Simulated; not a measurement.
All numbers below come from an electronic-structure code, DFT PBE, scalar-relativistic, plane waves, PAW. All cells share a 420 eV cutoff and Γ-centred k meshes spaced at most about 0.3 Å⁻¹ (about 0.25 or finer for metals, 2π included). No spin polarisation in the final relaxations.

All energies are static (0 K, no zero-point motion). All come from trial cells, and lower structures may exist.

Task: Which of these relaxed structures of La2SbAs3 is the lowest in energy?
A.

Space group P-6m2 (No. 187). a = 4.709 Å, b = 4.709 Å, c = 8.206 Å, α = 90.00°, β = 90.00°, γ = 120.00°
| atom | site | symmetry | x | y | z |
| --- | --- | --- | --- | --- | --- |
| La | 2i | 3m. | 0.6667 | 0.3333 | 0.2643 |
| Sb | 1a | -6m2 | 0.0000 | 0.0000 | 0.0000 |
| As | 1b | -6m2 | 0.0000 | 0.0000 | 0.5000 |
| As | 1c | -6m2 | 0.3333 | 0.6667 | 0.0000 |
| As | 1d | -6m2 | 0.3333 | 0.6667 | 0.5000 |

B.

Space group P4/mmm (No. 123). a = 3.970 Å, b = 3.970 Å, c = 9.679 Å, α = 90.00°, β = 90.00°, γ = 90.00°
```
atom  site  symmetry       x       y       z
  La    2h       4mm  0.5000  0.5000  0.3195
  Sb    1c     4/mmm  0.5000  0.5000  0.0000
  As    2g       4mm  0.0000  0.0000  0.8227
  As    1b     4/mmm  0.0000  0.0000  0.5000
```

C.

Space group P-3m1 (No. 164). a = 4.742 Å, b = 4.742 Å, c = 8.508 Å, α = 90.00°, β = 90.00°, γ = 120.00°
```csv
atom,site,symmetry,x,y,z
La,2d,3m.,0.3333,0.6667,0.2186
Sb,1a,-3m.,0.0000,0.0000,0.0000
As,1b,-3m.,0.0000,0.0000,0.5000
As,2d,3m.,0.6667,0.3333,0.4220
```

D.

Space group P6/mmm (No. 191). a = 5.982 Å, b = 5.982 Å, c = 5.169 Å, α = 90.00°, β = 90.00°, γ = 120.00°
| atom | site | symmetry | x | y | z |
| --- | --- | --- | --- | --- | --- |
| La | 2c | -6m2 | 0.3333 | 0.6667 | 0.0000 |
| Sb | 1a | 6/mmm | 0.0000 | 0.0000 | 0.0000 |
| As | 3g | mmm | 0.5000 | 0.0000 | 0.5000 |

Result: A. It has space group P-6m2 (No. 187); the next, C, with space group P-3m1 (No. 164), lies 14 meV/atom higher. The shortest distance is 2.72 Å (Sb–As and As–As) in the lowest and 2.82 Å (As–As) in the next.

For metals, differences of a few meV/atom aren't resolved. These runs have no spin–orbit coupling, which can matter for Sb. Cells relaxed within their symmetry can be saddle points. Some types were kept out of the candidates beforehand, so the set may lack a known form.

Run times: 4 of the runs behind this (PBE cell relaxation; inputs of 6 atoms) took 84 s to 8.9 min of wall time each, on one thread of Intel Xeon Platinum 8375C (Ice Lake). Launch command: `dft run input.yaml --threads 1 --pin off --max-ram 2560MiB --backend cpu --events-out ev --progress --plain --runs-dir out`. The hosts were shared, so the times are rough. The program was a development build.
